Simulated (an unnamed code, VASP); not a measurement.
# SrTe: VASP beside the unnamed code

```xyz
2
Lattice="0.0000 3.5989 3.9264 3.5989 0.0000 3.9264 3.5989 3.5989 0.0000" Properties=species:S:1:pos:R:3 pbc="T T T"
Sr    0.0000    0.0000    0.0000
Te    1.7995    1.7995    1.9632
```

Change from the starting cell: epitaxial_xy strain -3.4%.

Alike in both runs: task single point; functional r2SCAN; k mesh 6 × 6 × 6; no spin polarisation.

|  | VASP | unnamed code |
| --- | --- | --- |
| version | VASP 6.6.1 | unnamed code |
| potentials or method | VASP PAW PBE potentials, release 64 (Sr_sv, Te) | plane waves, PAW |
| plane-wave cutoff (eV) | 520 | 500 |
| occupations | gaussian, width 0.01 eV | fixed |
| valence electrons in the cell | 16 | 26 |

```csv
,VASP,unnamed code,unnamed code less VASP
gap on the k mesh at the Fermi level (eV),3.11,3.11,-0.003
pressure (GPa),0.3,0.2,-0.05
largest component of the traceless stress (GPa),0.23,0.24,+0.006
```

The two sets of potentials don't hold the same shells in valence.

Caveats: the PAW data sets were made with another functional, which shifts forces and pressure a little (VASP); spin-orbit coupling is left out, which moves the levels of the heavy elements. A k mesh can miss the band edges.

How long it took:

- unnamed code: 4.3 s of wall time on 4 threads of an Arm Neoverse V1, started by `dft run input.yaml --threads 4 --pin off --max-ram 3686MiB --backend cpu --events-out ev --progress --plain --runs-dir out`.

Each run was timed once on a shared host, so it is rough. A run may also have computed things that aren't shown. The unnamed code was a development build.
